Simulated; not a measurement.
Input

```yaml
crystal:
  lattice:
    - [-2.7270771836, 3.2920724995, 2.3834666001]
    - [3.2920724995, -2.7270771836, 2.3834666001]
    - [5.4725930437, 5.4725930437, -1.3486766441]
  atoms:
    - { symbol: K, position: [0.0383215905, 0.9616784095, 1.0] }
    - { symbol: K, position: [0.7116784095, 0.2883215905, 0.5] }
hamiltonian:
  xc: rpbe
  pseudopotentials:
    kind: paw
    paw:
      K: "pseudopotentials/K.paw"
basis:
  ecutwfc: 420
  fft_grid_basis: typed
kpoints:
  mp_grid: { grid: [12, 12, 7], shift: [0, 0, 0] }
magnetization:
  spin_polarized: false
scf:
  occupations: { method: fermi_dirac, width: 0.1 }
```

Terminal output

```
Engine: dft, aarch64-unknown-linux-gnu
Pseudopotentials: kind: paw
Pseudopotential: K, paw, valence charge 9, recommended cutoff 420 eV (normal) 
Functional definition: RPBE
  parameter kappa = 0.804
  parameter beta = 0.06672455060314922
  exchange = rpbe_x(kappa = kappa, mu = beta*pi^2/3)
  correlation = pbe_c(beta = beta)
Crystal: 2 atoms, lattice volume = 161.611 Å³
Basis set: ecut = 420 eV, 3153 PW (Γ)
Bands: 13, of which v1, the nominal top of the filled ones, is band 9 counted from 1 (8 counted from 0)
Symmetry: 4 space group operations
Space group: C2/c (ITA 15), of the structure as read, at distance tolerance 5.4e-5 Å
k-points: 277 of 1008
Non-local potential: K, projectors of the file, l = 0: 3, l = 1: 2, l = 2: 2
PAW form: soft (Blöchl's): semilocal exchange-correlation on the pseudo side does not see the compensation charge
PAW frozen core: K, regenerated for the run's functional, and the local potential with it (the file was generated under x = pbe(κ = 0.804, μ = 0.2195149727645171), c = pbe(β = 0.06672455060314922))
PAW one-centre angular grid: K, 110 points (default); XC on 64 Gauss nodes
Initial density: superposition of atomic densities (neutral atoms: chi_scale 0, normalization atom), corrected by the library's trained network
Initial wavefunctions: pseudopotential atomic-orbital guess
Functional: x = rpbe, c = pbe(β = 0.06672455060314922)
SCF iter   1: F=—  HF=-3084.197431 eV  |F-HF|=—  |Δ(HF+E_count)|=         —  Δρ=1.50e-3  dr2=1.78e-3  ethr=1.77e-3  ⟨swp⟩=6.4  Hψ=24045  notcnv=0
SCF iter   2: F=—  HF=-3084.197399 eV  |F-HF|=—  |Δ(HF+E_count)|=   3.20e-5  Δρ=8.35e-4  dr2=8.15e-4  ethr=9.88e-6  ⟨swp⟩=2.2  Hψ=7173  notcnv=0
SCF iter   3: F=—  HF=-3084.198010 eV  |F-HF|=—  |Δ(HF+E_count)|=   6.10e-4  Δρ=1.99e-4  dr2=1.01e-4  ethr=4.53e-6  ⟨swp⟩=2.8  Hψ=6491  notcnv=0
SCF iter   4: F=—  HF=-3084.198018 eV  |F-HF|=—  |Δ(HF+E_count)|=   8.45e-6  Δρ=9.32e-5  dr2=4.24e-5  ethr=5.60e-7  ⟨swp⟩=1.0  Hψ=3601  notcnv=0
SCF iter   5: F=—  HF=-3084.198030 eV  |F-HF|=—  |Δ(HF+E_count)|=   1.21e-5  Δρ=5.30e-5  dr2=4.39e-6  ethr=2.35e-7  ⟨swp⟩=2.5  Hψ=5084  notcnv=0
SCF iter   6: F=-3084.198031 eV  HF=-3084.198031 eV  |F-HF|=1.52e-7  |Δ(HF+E_count)|=   6.49e-7  Δρ=6.27e-6  dr2=6.09e-8  ethr=5.56e-10  ⟨swp⟩=1.0  Hψ=10519  notcnv=0
SCF 1 converged in 6 iterations: F = -3084.198031 eV  dr2 = 6.09e-8
SCF converged after 6 iterations
Free energy (F): -3084.198031 eV
Harris-Foulkes:  -3084.198031 eV  (|F-HF|=1.52e-7)
Internal energy: -3084.144438 eV  (E = F + TS)
E sigma→0 (E₀):  -3084.171234 eV
Entropy (-TS):   -0.053594 eV (-26.797 meV/atom)
Fermi energy:    1.516211 eV
--- Per-component energies (eV) ---
  E_band       = -292.101429
  E_kinetic    = 504.527250
  E_local      = -1550.048297  (includes V_loc(G=0)·N_el)
  E_nonlocal   = 24.002371
  E_hartree    = 556.274229
  E_xc         = -269.017078
  E_vxc        = -326.634363  (∫ρ·V_xc dr)
  E_paw        = -1570.620601  (= ΣΔE_a)
  E_vpaw       = -56.495526  (= ΣTr[D̂ρ^β])
  E_aug_tail   = -0.000007  (compensation charges beyond the density's cutoff)
  E_ewald      = -779.163694
  E_core_change = -0.098611  (= ΣΔE_core)
  E_smearing   = -0.053594  (= −TS)
  E_closure    = 0.000000  (closes the sum)
  Σ components = -3084.198031   (vs F -3084.198031, Δ=0.00e0)
```

The run behind this (2 atoms in its input) took 12 s (wall time) on 2 threads (processor not recorded). The program was a development build.
